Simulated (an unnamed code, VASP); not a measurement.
**Cross-check of Ga27N26 (V_N) between VASP and the unnamed code**

Aim: how closely do two programs agree when they are given the same cell, functional and k mesh? The cell is taken from a series of runs on this material, whose earlier steps may have relaxed, scaled, displaced or heated it; both programs get it as it stands.

Calculated with the unnamed code; plane waves, with VASP 6.6.1 beside it; r2SCAN.

### 1. The starting structure

The cell holds 53 atoms: 27 Ga and 26 N. Its edges and angles: a = 9.542 Å, b = 9.542 Å, c = 9.542 Å, α = 60.0°, β = 60.0°, γ = 60.0°. It derives from GaN (GaN (F-43m)). Nearest the centre at fractional (0.417, 0.417, 0.417): Ga15 at 1.88 Å, Ga23 at 1.89 Å, Ga14 at 1.90 Å, Ga17 at 1.90 Å, N41 at 3.11 Å, N46 at 3.12 Å, N35 at 3.12 Å, N40 at 3.13 Å.

Structure file:

```cif
data_structure
_symmetry_space_group_name_H-M 'P 1'
_symmetry_Int_Tables_number 1
_cell_length_a 9.5421
_cell_length_b 9.5421
_cell_length_c 9.5421
_cell_angle_alpha 60.000
_cell_angle_beta 60.000
_cell_angle_gamma 60.000
_cell_volume 614.35
loop_
_atom_site_label
_atom_site_type_symbol
_atom_site_fract_x
_atom_site_fract_y
_atom_site_fract_z
_atom_site_occupancy
Ga1 Ga 0.00001 0.00039 0.99901 1
Ga2 Ga 0.00069 0.00106 0.33166 1
Ga3 Ga 0.99999 0.00034 0.66571 1
Ga4 Ga 0.00061 0.33363 0.99908 1
Ga5 Ga 0.00057 0.33361 0.33174 1
Ga6 Ga 0.99687 0.33370 0.66723 1
Ga7 Ga 0.00052 0.66756 0.99849 1
Ga8 Ga 0.00225 0.66744 0.33196 1
Ga9 Ga 0.00231 0.66741 0.66336 1
Ga10 Ga 0.33324 0.00099 0.99908 1
Ga11 Ga 0.33320 0.00095 0.33176 1
Ga12 Ga 0.33335 0.99721 0.66726 1
Ga13 Ga 0.33312 0.33351 0.99916 1
Ga14 Ga 0.32963 0.33003 0.34733 1
Ga15 Ga 0.32988 0.33011 0.65754 1
Ga16 Ga 0.33346 0.66534 0.00073 1
Ga17 Ga 0.34892 0.65968 0.32821 1
Ga18 Ga 0.33348 0.66529 0.66554 1
Ga19 Ga 0.66720 0.00088 0.99852 1
Ga20 Ga 0.66710 0.00258 0.33199 1
Ga21 Ga 0.66709 0.00262 0.66339 1
Ga22 Ga 0.66498 0.33383 0.00072 1
Ga23 Ga 0.65927 0.34927 0.32832 1
Ga24 Ga 0.66496 0.33381 0.66555 1
Ga25 Ga 0.66880 0.66916 0.99528 1
Ga26 Ga 0.66875 0.66909 0.33186 1
Ga27 Ga 0.66696 0.66729 0.66541 1
N28 N 0.08351 0.08390 0.08217 1
N29 N 0.08350 0.08390 0.41552 1
N30 N 0.08312 0.08346 0.74924 1
N31 N 0.08365 0.41739 0.08203 1
N32 N 0.07997 0.41799 0.41742 1
N33 N 0.08008 0.41792 0.74965 1
N34 N 0.08377 0.75048 0.08223 1
N35 N 0.09240 0.74702 0.41280 1
N36 N 0.08375 0.75045 0.74860 1
N37 N 0.41701 0.08403 0.08204 1
N38 N 0.41761 0.08035 0.41742 1
N39 N 0.41761 0.08034 0.74970 1
N40 N 0.41436 0.41470 0.09095 1
N41 N 0.41435 0.41470 0.74505 1
N42 N 0.41896 0.75163 0.07839 1
N43 N 0.41890 0.75154 0.41614 1
N44 N 0.41689 0.74690 0.75063 1
N45 N 0.75011 0.08413 0.08225 1
N46 N 0.74665 0.09276 0.41282 1
N47 N 0.75009 0.08410 0.74862 1
N48 N 0.75121 0.41930 0.07849 1
N49 N 0.75115 0.41928 0.41616 1
N50 N 0.74658 0.41722 0.75061 1
N51 N 0.75074 0.75110 0.08162 1
N52 N 0.75216 0.75247 0.41535 1
N53 N 0.75221 0.75252 0.74497 1
```

### 2. The unnamed code: single point, r2SCAN

The unnamed code runs on its PAW soft_1 files.

A single point takes one fixed geometry, so differences don't come from the geometry; what else differs is listed under the comparison.

input.yaml reads:

```yaml
crystal:
  checkpoint: "../q0_M1.relax.run"
  host: checkpoint
basis:
  ecutwfc: 500
  xc_grid: 2
hamiltonian:
  xc: r2scan
  pseudopotentials: { kind: paw, paw: { folder: soft_1 } }
kpoints:
  mp_grid: { grid: [2, 2, 2], shift: [0.5, 0.5, 0.5] }
magnetization:
  spin_polarized: true
  initial_magnetization: 1
  spin_locking: { lock_magnetization: hard }
scf:
  occupations: { method: fixed }
  max_iter: 60
output:
  forces: true
  eigenvalues: true
  charged_corrections:
    epsilon: 6.0
    static_epsilon: 10.56
    defect_position: [0.416667, 0.416667, 0.416667]
  eigenstates: { localisation: true }
  populations: true
  efg: {}
  band_densities: [{ bands: [v1, v1] }, { bands: [c1, c1] }]
  write_density: true
  write_potential: true
  volumetric_format: npy
checkpoint:
  read: "../q0_M1.relax.run"
  write: "../q0_M1.point.run"
  compress: false
  write_wavefunctions: false
  write_every: 100000
```

On the command line:

```bash
dft run input.yaml --threads 4 --pin off --max-ram 15073MiB --backend cpu --events-out ev --progress --plain --runs-dir out
```

Numbers of over 12 decimals in the logs are rounded to 6 here.

Output:

```text
Warning: This run holds its total moment fixed (magnetization.spin_locking.lock_magnetization: hard) and mixes its density by anderson or broyden (scf.mixing.algorithm, typed or taken by auto). Slabs with a fixed moment have converged under broyden above another state at the same moment, at the default mixing steps and at smaller ones, and under scf.lower_state_search: standard, light or off a state that such a mixer [...]
crystal.checkpoint: the structure is that of <dir>, a `relax` run, at its step 14: its result, under r2scan at a charge of 0 e; 53 atoms read, 0 with a starting moment; crystal.structure_sha256 for this input is
Engine: dft, x86_64-unknown-linux-gnu
Pseudopotentials: kind: paw
Pseudopotential: Ga, paw, valence charge 13, recommended cutoff 500 eV (meta_gga), soft_1/Ga.paw
Pseudopotential: N, paw, valence charge 5, recommended cutoff 500 eV (meta_gga), soft_1/N.paw
Functional definition: r2SCAN
  parameter k0 = 0.174
  parameter k1 = 0.065
  parameter a1 = 4.9479
  exchange = r2scan_x(k0 = k0, k1 = k1, a1 = a1)
  correlation = r2scan_c
Crystal: 53 atoms, lattice volume = 614.353 Å³
Basis set: ecut = 500 eV, 15593 PW (Γ), exchange–correlation on 144×144×144 points (8 copies of the dense FFT grid, shifted against one another)
Bands: 294, of which v1, the nominal top of the filled ones, is band 241 counted from 1 (240 counted from 0)
Symmetry: 1 space group operations
Space group: P1 (ITA 1), of the structure as read, at distance tolerance 8.5e-5 Å
Magnetic group: BNS 1.1 (UNI 1), of the structure as read, at distance tolerance 8.5e-5 Å
k-points: 4 of 8 (time reversal used)
Non-local potential: Ga, projectors of the file, l = 0: 2, l = 1: 2, l = 2: 3, l = 3: 1
Non-local potential: N, projectors of the file, l = 0: 2, l = 1: 2, l = 2: 1
PAW form: soft (Blöchl's): semilocal exchange-correlation on the pseudo side does not see the compensation charge
PAW frozen core: Ga, regenerated for the run's functional (the file was generated under x = pbe(κ = 0.804, μ = 0.219515), c = pbe(β = 0.066725))
PAW frozen core: N, regenerated for the run's functional (the file was generated under x = pbe(κ = 0.804, μ = 0.219515), c = pbe(β = 0.066725))
PAW one-centre angular grid: Ga, 590 points (default); XC on 160 Gauss nodes
PAW one-centre angular grid: N, 302 points (default); XC on 160 Gauss nodes
Initial density: read from a saved state, or passed on in memory by an earlier SCF of this step, an earlier step, the calling program or the single point that the run made first
Stability of the state it starts from, as read at its close in the collinear treatment: not read, because the mixer in use, unlike msr1, does not test its closes by its own steps (another_mixer); its run was given moments
Starting moments: Σ|m| = 1 μB on 53 of 53 sites; this step starts from the density that it was given
Initial wavefunctions: those read from a saved state, or passed on in memory by an earlier step or the calling program
Functional: x = r2scan, c = r2scan; τ floored in thin density (d = 2e-4 eV/Å³)
SCF iter   1: F=—  HF=-112373.141708 eV  |F-HF|=—  |Δ(HF+E_count)|=         —  Δρ=8.16e-7 (↑7.96e-7 ↓8.16e-7)  dr2=8.87e-9  dr2_τ=2.59e-11  dr2_m=1.09e-11  M=1.000 μB ∫|m|=1.134 μB  β_m=1.20  ethr=5.85e-12  ⟨swp⟩=3.4  Hψ=5812  notcnv=0
preconditioner: auto → Resta (q_TF=auto, 2.619 Å⁻¹)  ε∞=4.6  [insulator: Δε(μ)=0.494 eV  Ē_g=17.361 eV  n_scr=168 (ndim 8)  ℏωp=32.9 eV  f_vac=0.001  ε∞_Penn≈4.6]
spin=Collinear: Resta preconditioning applied to the charge; magnetization (m = ρ↑ − ρ↓) channel mixes plain (no charge-response kernel on spin).
SCF iter   2: F=-112373.141708 eV  HF=-112373.141708 eV  |F-HF|=9.75e-10  |Δ(HF+E_count)|=   1.09e-9  Δρ=6.07e-7 (↑6.07e-7 ↓6.02e-7)  dr2=5.22e-9  dr2_τ=1.55e-11  dr2_m=1.64e-12  M=1.000 μB ∫|m|=1.134 μB  ethr=1.84e-12  ⟨swp⟩=5.0  Hψ=8790  notcnv=0
SCF 1 converged in 2 iterations: F = -112373.141708 eV  dr2 = 5.22e-9
  greatest PAW one-centre occupation: 0.994 electrons in one spin orbital (limit 2), on the Ga atom at site 18 (counted from 0), in its partial waves of l = 2
this state was not tested for a lower state beside it, because the mixer in use, unlike msr1, does not test its closes by its own steps (another_mixer; see scf.mixing.algorithm and scf.lower_state_search)
SCF converged after 2 iterations
Magnetization: 1.0000 μB (241.0000 up, 240.0000 down)
Absolute magnetization: 1.1235 μB (∫|ρ↑−ρ↓|, with the PAW one-centre terms)
[...]
k-point 2 ↑: bands = [... 237 lower, 8.8009, 8.9917, 9.0348, 11.5344, 12.1891, 12.6330, 13.4202, 13.6458, ... 49 higher]
  k-point 3 ↓: bands = [... 237 lower, 8.8412, 9.0093, 9.1699, 12.1248, 12.5474, 12.7859, 13.4486, 13.6879, ... 49 higher]
--- Löwdin populations: 53 sites ---
  site symbol       q [e]    m [muB]
     0     Ga     12.1643     0.0007
     1      N      5.8055     0.0023
     2     Ga     12.1702     0.0039
     3      N      5.8055     0.0016
     4     Ga     12.1638     0.0001
     5      N      5.8065     0.0024
     6     Ga     12.1672     0.0142
     7      N      5.8055     0.0019
     8     Ga     12.1663     0.0111
     9      N      5.7982     0.0432
    10     Ga     12.1615    -0.0019
    11      N      5.7973     0.0363
    12     Ga     12.1640     0.0003
    13      N      5.8069     0.0021
    14     Ga     12.1683     0.0024
    15      N      5.7866    -0.0027
    16     Ga     12.1678     0.0022
    17      N      5.8070     0.0021
    18     Ga     12.1671     0.0142
    19      N      5.8055     0.0019
    20     Ga     12.1663     0.0111
    21      N      5.7982     0.0433
    22     Ga     12.1615    -0.0019
    23      N      5.7974     0.0363
[...]
45     Ga     12.1679     0.0020
    46      N      5.8049     0.0024
    47     Ga     12.1614    -0.0017
    48      N      5.8065     0.0023
    49     Ga     12.1617    -0.0020
    50      N      5.8048     0.0022
    51     Ga     12.1643    -0.0001
    52      N      5.8049     0.0023
  spilling = 0.001649 (of n_electrons = 481.000000)
--- Band densities, each state counted as filled ---
  window                                       electrons  max residual (eV)  cut levels
  bands: [v1, v1]                    1.000000 + 1.000000             1.3e-5           0
  bands: [c1, c1]                    1.000000 + 1.000000             1.2e-5           0
```

Elapsed: 71 s, on 4 threads of Intel Xeon 6975P-C (Granite Rapids), shared host; peak memory 4.7 GiB.

### 3. VASP: single point, r2SCAN

The same cell, functional and mesh now go to VASP, with its own data sets.

Lines of VASP's logs that name or quote its potential files are left out.

INCAR reads:

```
SYSTEM = Ga27N26
PREC = Accurate
ENCUT = 580
EDIFF = 1E-06
NELM = 200
ISMEAR = 0
SIGMA = 0.01
LREAL = Auto
ALGO = Normal
METAGGA = R2SCAN
LASPH = .TRUE.
NBANDS = 278
ISPIN = 2
MAGMOM = 0 0 0 0 0 -0 0 0 0 0 0 -0 0 0.03 0.03 0 0.03 0 0 0 0 0 0.03 0 -0 -0 0 0 0 0 0 0.04 0.03 0 -0 0 0 0.04 0.03 -0 -0 0.03 0.04 0 0 -0 0 0.03 0.04 0 0 0 0
LORBIT = 11
LWAVE = .FALSE.
LCHARG = .FALSE.
ISIF = 2
ISYM = 0
NUPDOWN = 1
GGA_COMPAT = .FALSE.
LMIXTAU = .TRUE.
```

POSCAR reads:

```
Ga27N26
1.0
    0.0000000000      6.7472908298      6.7472908298
    6.7472908298      0.0000000000      6.7472908298
    6.7472908298      6.7472908298      0.0000000000
Ga N
27 26
Direct
    0.0000127411      0.0003887324      0.9990148621
    0.0006868966      0.0010614097      0.3316609269
    0.9999900138      0.0003442240      0.6657117402
    0.0006063486      0.3336295868      0.9990807452
    0.0005676984      0.3336080012      0.3317413083
    0.9968651877      0.3336955842      0.6672347702
    0.0005199840      0.6675631104      0.9984944073
    0.0022467025      0.6674430646      0.3319561762
    0.0023110560      0.6674061606      0.6633578666
    0.3332414749      0.0009934096      0.9990787944
    0.3331990174      0.0009543018      0.3317613457
    0.3333479666      0.9972067344      0.6672557727
    0.3331244726      0.3335122418      0.9991626319
    0.3296295777      0.3300273296      0.3473301784
    0.3298804892      0.3301127258      0.6575416288
    0.3334603100      0.6653417109      0.0007254391
    0.3489197138      0.6596760225      0.3282123137
    0.3334754248      0.6652875065      0.6655373764
    0.6671957532      0.0008787238      0.9985182389
    0.6670988959      0.0025783183      0.3319860315
    0.6670935018      0.0026230375      0.6633898090
    0.6649774448      0.3338349420      0.0007185930
    0.6592712852      0.3492666461      0.3283196611
    0.6649595985      0.3338137702      0.6655497621
    0.6688000744      0.6691619356      0.9952849352
    0.6687506992      0.6690909765      0.3318568763
    0.6669597755      0.6672900127      0.6654130098
    0.0835112073      0.0839033869      0.0821697879
    0.0835023684      0.0838967212      0.4155248382
    0.0831185828      0.0834638642      0.7492377590
    0.0836529307      0.4173915657      0.0820329526
    0.0799673909      0.4179941474      0.4174166736
    0.0800774834      0.4179207668      0.7496501829
    0.0837691512      0.7504759333      0.0822343503
    0.0924028606      0.7470235745      0.4128026855
    0.0837538744      0.7504476187      0.7486035983
    0.4170080402      0.0840336579      0.0820370893
    0.4176146362      0.0803489442      0.4174169928
    0.4176096122      0.0803390092      0.7497004202
    0.4143590354      0.4146981211      0.0909483052
    0.4143505797      0.4147018177      0.7450533481
    0.4189574781      0.7516342873      0.0783930994
    0.4188997629      0.7515359191      0.4161375187
    0.4168886640      0.7468976277      0.7506252451
    0.7501063792      0.0841267484      0.0822511867
    0.7466501301      0.0927628507      0.4128219165
    0.7500938063      0.0841032733      0.7486154619
    0.7512071736      0.4193018429      0.0784859577
    0.7511515115      0.4192812070      0.4161556784
    0.7465818634      0.4172155164      0.7506054341
    0.7507393187      0.7511013316      0.0816171886
    0.7521554370      0.7524737194      0.4153540818
    0.7522086071      0.7525223384      0.7449749763
```

KPOINTS reads:

```
Points of the shifted mesh
8
Reciprocal
 0.2500000000  0.2500000000  0.2500000000 1
 0.2500000000  0.2500000000  0.7500000000 1
 0.2500000000  0.7500000000  0.2500000000 1
 0.2500000000  0.7500000000  0.7500000000 1
 0.7500000000  0.2500000000  0.2500000000 1
 0.7500000000  0.2500000000  0.7500000000 1
 0.7500000000  0.7500000000  0.2500000000 1
 0.7500000000  0.7500000000  0.7500000000 1
```

Potentials, in the order of the species: Ga_d and N (PBE family, release 64).

On the command line:

```bash
export OMP_NUM_THREADS=3
mpirun -np 1 vasp_std
```

Output:

```text
[banner, memory and clock lines left out]
running    1 mpi-ranks, on    1 nodes
[...]
Offloading initialized ...    1 GPUs detected
[...]
|                                                                             |
|               ----> ADVICE to this user running VASP <----                  |
|                                                                             |
|     You enforced a specific xc type in the INCAR file but a different       |
|     [... a line on the potential file left out ...]
|     I HOPE YOU KNOW WHAT YOU ARE DOING!                                     |
|                                                                             |

 LDA part: xc-table for (None), standard interpolation
 POSCAR, INCAR and KPOINTS ok, starting setup
[...]
entering main loop
       N       E                     dE             d eps       ncg     rms          rms(c)
DAV:   1     0.957394198103E+04    0.95739E+04   -0.18689E+05  9118   0.355E+03
DAV:   2     0.195071370973E+04   -0.76232E+04   -0.72777E+04  8896   0.104E+03
DAV:   3    -0.313272925343E+03   -0.22640E+04   -0.21358E+04 10464   0.356E+02
DAV:   4    -0.661389376561E+03   -0.34812E+03   -0.33695E+03  9600   0.137E+02
[...]
DAV:  21    -0.577898782663E+03    0.16229E-05   -0.22812E-05 10600   0.250E-02    0.569E-03
DAV:  22    -0.577898779206E+03    0.34577E-05   -0.78168E-06  7848   0.108E-02    0.398E-03
DAV:  23    -0.577898778430E+03    0.77513E-06   -0.10220E-06  5360   0.555E-03
   1 F= -.57789878E+03 E0= -.57789878E+03  d E =-.466474E-13  mag=     1.0000
```

From OUTCAR (step 3):

```text
  FREE ENERGIE OF THE ION-ELECTRON SYSTEM (eV)
  ---------------------------------------------------
  free  energy   TOTEN  =      -577.8987784304 eV

  energy  without entropy=     -577.8987784304  energy(sigma->0) =     -577.89877843

 magnetization (x)
# of ion       s       p       d       tot
------------------------------------------
    1        0.000   0.000  -0.000   0.000
    2        0.002   0.000   0.000   0.002
    3        0.000   0.000   0.000   0.000
    4        0.005   0.006   0.001   0.012
    5        0.004   0.005   0.002   0.011
    6       -0.001  -0.002  -0.000  -0.002
    7        0.000   0.000   0.000   0.000
    8        0.000   0.000   0.000   0.001
    9       -0.000   0.000   0.000   0.000
   10        0.005   0.006   0.001   0.012
   11        0.004   0.005   0.002   0.011
   12       -0.001  -0.002  -0.000  -0.002
   13        0.001  -0.000   0.000   0.001
[...]
--------------------------------------------------
tot          0.240   0.385   0.038   0.662

[... 1 further part left out ...]
```

The gap is read on the k-mesh alone, so it is an upper bound where the band edges lie off the mesh.

### 4. Side by side

Known differences besides the potentials themselves: VASP starts from the moments at which the unnamed code ended; VASP keeps PBE cores, the unnamed code makes them for the functional; fixed occupations in the unnamed code, narrow Gaussian smearing in VASP; the cutoff is 500 eV in the unnamed code and 580 eV in VASP (PREC = Accurate, projectors in real space); site moments are counted in spheres of each program's own size. Total energies have different zeros and are not compared.

Both answers:

| quantity | unnamed code | VASP | difference |
| --- | --- | --- | --- |
| total moment, fixed by the input (μB) | 1.00 | 1.00 | 0.00 |
| moment on Ga23 (μB) | 0.03 | 0.09 | -0.06 |
| moment on Ga17 (μB) | 0.03 | 0.09 | -0.06 |
| moment on Ga15 (μB) | 0.03 | 0.09 | -0.06 |
| moment on Ga14 (μB) | 0.03 | 0.08 | -0.05 |

The largest component of a force difference here is 50 meV/Å.

### 5. What came out

```json
{
  "difference in moment on Ga23 (single point, r2SCAN)": "-0.059 μB",
  "r.m.s. force difference (single point, r2SCAN)": "10 meV/Å"
}
```

What this shows: The r.m.s. force difference is 10 meV/Å (single point, r2SCAN), within the 12 meV/Å picked in this series as the mark of a large difference. How closely two codes agree says nothing of how well the functional describes the real material.

[Lines on the potential files, build, host, timing and source positions are cut from VASP's logs without a mark.]

[Logs are printed without paths, hosts, clocks, repeated set-up lines and the standing remarks that a program may print on its own settings, such as how far it seeks lower states.]

[Hosts, paths, dates, database ids (printed as entryN), source tags and the programs' standing remarks are cut or masked in the printed files.]

[VASP runs that did not converge can be left out without a line of their own.]
